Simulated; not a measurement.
**LiOsF₆: single run**

Launch command:

```bash
dft run input.yaml --threads 1 --pin off --max-ram 2560MiB --backend cpu --events-out ev --progress --plain --runs-dir out
```

The input file (plane waves):

```yaml
crystal:
  lattice:
    - [2.550241, 4.417147, 0.0]
    - [-2.550241, 4.417147, 0.0]
    - [-2.550241, 1.472379, 4.576999]
  atoms:
    - { symbol: Li, position: [0.5, 0.0, 0.5] }
    - { symbol: Os, position: [0.0, 0.0, 0.0] }
    - { symbol: F, position: [0.238, 0.1248, 0.7609] }
    - { symbol: F, position: [0.6372, 0.4771, 0.7609] }
    - { symbol: F, position: [0.8857, 0.8763, 0.7609] }
    - { symbol: F, position: [0.762, 0.8752, 0.2391] }
    - { symbol: F, position: [0.3628, 0.5229, 0.2391] }
    - { symbol: F, position: [0.1143, 0.1237, 0.2391] }
  symmetry: { tolerance: 0.0003 }
kpoints:
  mp_grid: { grid: [5, 5, 5], shift: [0, 0, 0] }
magnetization:
  spin_polarized: false
scf:
  occupations: { method: gaussian, width: 0.0214 }
hamiltonian:
  pseudopotentials: { kind: paw }
  xc: rpbe
basis:
  ecutwfc: 420
output:
  forces: true
  stress: true
  eigenvalues: true
```

Origin of the cell: a known structure type with other elements, at an estimated volume, so it need not be a known compound.

Output (shortened):

```
SCF iter   1: F=—  HF=-16465.341252 eV  Δρ=3.71e-3  dr2=1.62e-2
SCF iter   2: F=—  HF=-16465.340632 eV  Δρ=1.73e-3  dr2=5.20e-3  defer=57
SCF iter   3: F=—  HF=-16465.341221 eV  Δρ=5.52e-3  dr2=1.30e-2  defer=57  recentre
SCF iter   4: F=—  HF=-16465.340478 eV  Δρ=3.26e-3  dr2=5.84e-3  defer=57
SCF iter   5: F=—  HF=-16465.340236 eV  Δρ=1.13e-3  dr2=2.09e-3  defer=57
SCF iter   6: F=—  HF=-16465.340180 eV  Δρ=1.05e-3  dr2=1.71e-3  defer=57
SCF iter   7: F=—  HF=-16465.340008 eV  Δρ=7.75e-4  dr2=7.99e-4  defer=57
SCF iter   8: F=—  HF=-16465.339913 eV  Δρ=3.48e-4  dr2=1.07e-4  defer=57
SCF iter   9: F=—  HF=-16465.339908 eV  Δρ=4.38e-5  dr2=1.09e-6  defer=57
SCF iter  10: F=—  HF=-16465.339901 eV  Δρ=2.38e-5  dr2=2.08e-7  defer=57
SCF iter  11: F=-16465.339901 eV  HF=-16465.339901 eV  Δρ=5.56e-6  dr2=1.22e-8
SCF 1 converged in 11 iterations: F = -16465.339901 eV  dr2 = 1.22e-8
SCF converged after 11 iterations
Free energy (F): -16465.339901 eV
Harris-Foulkes:  -16465.339901 eV  (|F-HF|=4.38e-9)
Internal energy: -16465.332281 eV  (E = F + TS)
E sigma→0 (E₀):  -16465.336091 eV
Entropy (-TS):   -0.007620 eV (-0.952 meV/atom)
Fermi energy:    4.244502 eV
--- Per-component energies (eV) ---
  E_band       = -768.552360
  E_kinetic    = 1817.875588
  E_local      = -6152.595995  (includes V_loc(G=0)·N_el)
  E_nonlocal   = 399.413176
  E_hartree    = 2342.102390
  E_xc         = -754.657180
  E_vxc        = -905.596248  (∫ρ·V_xc dr)
  E_paw        = -10257.179951  (= ΣΔE_a)
  E_vpaw       = -611.865521  (= ΣTr[D̂ρ^β])
  E_aug_tail   = 0.012246  (compensation charges beyond the density's cutoff)
  E_ewald      = -3860.141942
  E_core_change = -0.160612  (= ΣΔE_core)
  E_smearing   = -0.007620  (= −TS)
  Σ components = -16465.339901   (vs F -16465.339901, Δ=0.00e0)
--- Forces (eV/Å), atoms counted from 1 ---
  atom   1  Li    -0.000000    -0.000000     0.000000
  atom   2  Os     0.000000     0.000000     0.000000
  atom   3  F      0.269027     0.365636    -0.327386
  atom   4  F     -0.451163     0.050167    -0.327387
  atom   5  F      0.182136    -0.415802    -0.327387
  atom   6  F     -0.269027    -0.365636     0.327386
  atom   7  F      0.451163    -0.050167     0.327387
  atom   8  F     -0.182136     0.415802     0.327387
  max |Σ_I F_I| component: 5.55e-17 eV/Å
--- Stress (GPa, compression-positive) ---
        6.550752      -0.000001      -0.000000
        0.000001       6.550752       0.000000
        0.000000       0.000000       6.479459
  P = ⅓ Tr σ = 6.5270 GPa (65.270 kbar)
```

Caveats: forces of this functional can be a tenth off on datasets made under PBE; no moments, though an odd count or open d shells may carry them; no spin-orbit coupling, though heavy elements are present; the k mesh is coarse if the cell is a metal.

Time: 6.1 s of wall time on 1 CPU thread(s) of a shared host, from the program's own first density.
